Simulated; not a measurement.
The elements of this relaxed trial crystal are hidden behind letters.

```
lattice vectors (Å)
   3.3765    0.0000    0.0000
   0.0000    3.3765    0.0000
   0.0000    0.0000   14.6318
fractional positions
X 0.5000 0.0000 0.9521
X 0.5000 0.0000 0.2704
X 0.5000 0.0000 0.6163
X 0.0000 0.5000 0.7296
X 0.0000 0.5000 0.0479
X 0.0000 0.5000 0.3837
Z 0.5000 0.0000 0.1075
Z 0.0000 0.5000 0.8925
Q 0.5000 0.0000 0.7848
Q 0.5000 0.0000 0.4382
Q 0.0000 0.5000 0.2152
Q 0.0000 0.5000 0.5618
```

All numbers below come from an electronic-structure code, DFT PBE, scalar-relativistic, plane waves, PAW. Plane waves to 420 eV, a 12×12×4 mesh through Γ for the 12-atom cell and 0.10 eV Gaussian smearing; no spin polarisation.

* Space group: P4/nmm (No. 129)
* Conventional cell: a = 3.376 Å, c = 14.632 Å
* Volume per atom: 13.90 Å³
* Density: 10.61 g/cm³
* Energy over the elements: −0.53 eV/atom
* Gap on the 12×12×4 mesh of the 12-atom cell: 0 eV (a metal)

Energies are uncorrected and count from the elements' standard states at the same level.

Task: X is a p-block element of period 3, Z is a d-block element of period 4 and Q is a d-block element of period 6. Which elements are they?

Result: X = Si, Z = Ni, Q = Pt, so the formula is Si3NiPt2. Density times volume gives a mean mass of 10.61 × 13.90/1.6605 = 88.8 u per atom, and this set has 88.9 u. Around Si on its first site lie 1 Ni at 2.27 Å, 1 Pt at 2.45 Å, 4 Ni at 2.54 Å and 4 Si at 2.77 Å; around Ni lie 2 Si at 2.27–2.38 Å, 4 Si at 2.54 Å and 4 Pt at 2.86 Å; around Pt on its first site lie 6 Si at 2.45–2.52 Å and 4 Ni at 2.86 Å; 3 more sites not described. Other sets within the hints have nearly the same mass, so mass alone doesn't settle it; this one was computed.

Spin–orbit coupling, which can matter for Pt, is left out. Trial moments died out on the coarse mesh, so the last step has no spin; another magnetic start might hold. A later test with randomly moved atoms came back to the same energy, though modes that don't fit the test's cell weren't probed.

Wall time of the runs with 12 atoms in the input, where recorded: PBE single point, 15 s; PBE cell relaxation (3 runs), 26 to 69 s each. They ran on 4 threads of Intel Xeon at 2.7 GHz. Launch command: `dft run input.yaml --threads 4 --pin off --max-ram 8192MiB --backend cpu --events-out ev --progress --plain --runs-dir out`. Each time covers all that its run computed. The hosts were shared, so the times are rough. The program was a development build.
